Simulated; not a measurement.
Input

```yaml
crystal:
  lattice:
    - [4.3586510331, 0.0, 0.0]
    - [-2.1793255166, 3.7747025209, 0.0]
    - [0.0, 0.0, 2.5939202649]
  atoms:
    - { symbol: Pd, position: [0.0, 0.0, 1.0] }
    - { symbol: Pd, position: [0.3333333333, 0.6666666667, 0.5] }
    - { symbol: Pd, position: [0.6666666667, 0.3333333333, 0.5] }
hamiltonian:
  xc: rpbe
  pseudopotentials:
    kind: paw
    paw:
      Pd: "pseudopotentials/Pd.paw"
basis:
  ecutwfc: 420
  fft_grid_basis: typed
kpoints:
  mp_grid: { grid: [9, 9, 13], shift: [0, 0, 0] }
magnetization:
  spin_polarized: false
scf:
  occupations: { method: fermi_dirac, width: 0.1 }
  lower_state_search: "off"
output:
  stress: true
  write_density: true
  write_potential: true
  elf: true
  volumetric_format: npy
```

and its output:

```
Engine: dft, x86_64-unknown-linux-gnu
Pseudopotentials: kind: paw
Pseudopotential: Pd, paw, valence charge 18, recommended cutoff 420 eV (normal) 
Functional definition: RPBE
  parameter kappa = 0.804
  parameter beta = 0.06672455060314922
  exchange = rpbe_x(kappa = kappa, mu = beta*pi^2/3)
  correlation = pbe_c(beta = beta)
Crystal: 3 atoms, lattice volume = 42.677 Å³
Basis set: ecut = 420 eV, 855 PW (Γ)
Bands: 33, of which v1, the nominal top of the filled ones, is band 27 counted from 1 (26 counted from 0)
Symmetry: 24 space group operations
Space group: P6/mmm (ITA 191), of the structure as read, at distance tolerance 3.5e-5 Å
k-points: 84 of 1053
Non-local potential: Pd, projectors of the file, l = 0: 2, l = 1: 2, l = 2: 2, l = 3: 1
PAW form: soft (Blöchl's): semilocal exchange-correlation on the pseudo side does not see the compensation charge
PAW frozen core: Pd, regenerated for the run's functional, and the local potential with it (the file was generated under x = pbe(κ = 0.804, μ = 0.2195149727645171), c = pbe(β = 0.06672455060314922))
PAW one-centre angular grid: Pd, 590 points (default); XC on 64 Gauss nodes
Initial density: superposition of atomic densities (neutral atoms: chi_scale 0, normalization atom), corrected by the library's trained network
Initial wavefunctions: pseudopotential atomic-orbital guess
Functional: x = rpbe, c = pbe(β = 0.06672455060314922)
SCF iter   1: F=—  HF=-20941.124553 eV  |F-HF|=—  |Δ(HF+E_count)|=         —  Δρ=1.17e-2  dr2=5.87e-2  ethr=1.77e-3  ⟨swp⟩=5.3  Hψ=10936  notcnv=0  defer=24
SCF iter   2: F=—  HF=-20941.118249 eV  |F-HF|=—  |Δ(HF+E_count)|=   6.30e-3  Δρ=6.36e-3  dr2=2.33e-2  ethr=1.09e-4  ⟨swp⟩=1.0  Hψ=3444  notcnv=0  defer=27
SCF iter   3: F=—  HF=-20941.115405 eV  |F-HF|=—  |Δ(HF+E_count)|=   2.84e-3  Δρ=1.10e-3  dr2=4.62e-4  ethr=4.32e-5  ⟨swp⟩=1.0  Hψ=2726  notcnv=0  defer=27
SCF iter   4: F=—  HF=-20941.115289 eV  |F-HF|=—  |Δ(HF+E_count)|=   1.17e-4  Δρ=4.17e-4  dr2=8.13e-5  ethr=8.55e-7  ⟨swp⟩=2.8  Hψ=4672  notcnv=0  defer=27
SCF iter   5: F=—  HF=-20941.115278 eV  |F-HF|=—  |Δ(HF+E_count)|=   1.04e-5  Δρ=6.41e-5  dr2=5.40e-7  ethr=1.51e-7  ⟨swp⟩=1.0  Hψ=2723  notcnv=0  defer=27
SCF iter   6: F=-20941.115279 eV  HF=-20941.115279 eV  |F-HF|=3.80e-8  |Δ(HF+E_count)|=   3.45e-7  Δρ=1.85e-5  dr2=7.38e-8  ethr=1.85e-10  ⟨swp⟩=10.0  Hψ=17421  notcnv=0
SCF 1 converged in 6 iterations: F = -20941.115279 eV  dr2 = 7.38e-8
SCF converged after 6 iterations
Free energy (F): -20941.115279 eV
Harris-Foulkes:  -20941.115279 eV  (|F-HF|=3.80e-8)
Internal energy: -20940.945198 eV  (E = F + TS)
E sigma→0 (E₀):  -20941.030238 eV
Entropy (-TS):   -0.170081 eV (-56.694 meV/atom)
Fermi energy:    20.931938 eV
--- Per-component energies (eV) ---
  E_band       = -356.723443
  E_kinetic    = 1547.795717
  E_local      = -5122.318452  (includes V_loc(G=0)·N_el)
  E_nonlocal   = 649.307159
  E_hartree    = 2097.167325
  E_xc         = -508.920898
  E_vxc        = -637.919663  (∫ρ·V_xc dr)
  E_paw        = -11274.379275  (= ΣΔE_a)
  E_vpaw       = -987.922188  (= ΣTr[D̂ρ^β])
  E_aug_tail   = 0.000551  (compensation charges beyond the density's cutoff)
  E_ewald      = -8329.270801
  E_core_change = -0.326524  (= ΣΔE_core)
  E_smearing   = -0.170081  (= −TS)
  E_closure    = 0.000000  (closes the sum)
  Σ components = -20941.115279   (vs F -20941.115279, Δ=0.00e0)
--- Stress (GPa, compression-positive) ---
       25.343309       0.000000       0.000000
        0.000000      25.343309       0.000000
        0.000000       0.000000      25.546683
  P = ⅓ Tr σ = 25.4111 GPa (254.111 kbar)
--- Band table (eV; the first three rows and the last of 84) ---
  k-point 0: bands = ["-63.3883", "-63.2978", "-63.1070", "-29.2812", "-29.2812", "-28.9896", "-28.9896", "-28.9103", "-28.8269", "-28.7355", "-28.7355", "-28.7098", "13.5289", "15.3883", "17.0521", "17.4382", "17.4382", "17.4502", "17.4887", "17.4887", "18.3820", "18.3820", "19.2007", "19.2007", "19.3345", "19.3345", "21.0744", "21.0744", "28.7267", "28.7267", "28.7271", "28.7271", "29.5356"]
  k-point 1: bands = ["-63.3858", "-63.2956", "-63.1048", "-29.2786", "-29.2786", "-28.9845", "-28.9845", "-28.9336", "-28.8495", "-28.7364", "-28.7364", "-28.7340", "13.6902", "15.5425", "17.2620", "17.3289", "17.3289", "17.3934", "17.3934", "17.6047", "18.2779", "18.2779", "19.3061", "19.3061", "19.3505", "19.3505", "21.0003", "21.0003", "28.8828", "28.8828", "28.9261", "28.9261", "29.5703"]
  k-point 2: bands = ["-63.3791", "-63.2894", "-63.0989", "-29.2716", "-29.2716", "-28.9975", "-28.9698", "-28.9698", "-28.9115", "-28.8004", "-28.7391", "-28.7391", "14.1442", "15.9762", "16.9912", "16.9912", "17.1380", "17.1380", "17.8688", "18.0732", "18.1806", "18.1806", "19.2035", "19.2035", "19.6235", "19.6235", "20.8410", "20.8410", "29.3063", "29.3063", "29.4711", "29.4711", "29.6866"]
  k-point 83: bands = ["-63.3029", "-63.3029", "-63.0699", "-29.3298", "-29.2659", "-29.2659", "-29.0646", "-29.0598", "-29.0598", "-28.8375", "-28.7595", "-28.7595", "15.2622", "16.5402", "16.5402", "16.5835", "16.9227", "16.9227", "17.8113", "17.8113", "18.8127", "18.8127", "19.0636", "20.9014", "20.9952", "21.3669", "21.3669", "23.6378", "25.7710", "25.7710", "29.1358", "29.1358", "29.7038"]
```

Command:

```sh
dft run input.yaml --threads 2 --pin off --max-ram 5120MiB --backend cpu --events-out ev --progress --plain --runs-dir out
```

On 2 threads of Intel(R) Xeon(R) Platinum 8488C (Sapphire Rapids) (shared host) this took about 4.1 s of wall time and 7.6 s of CPU time.
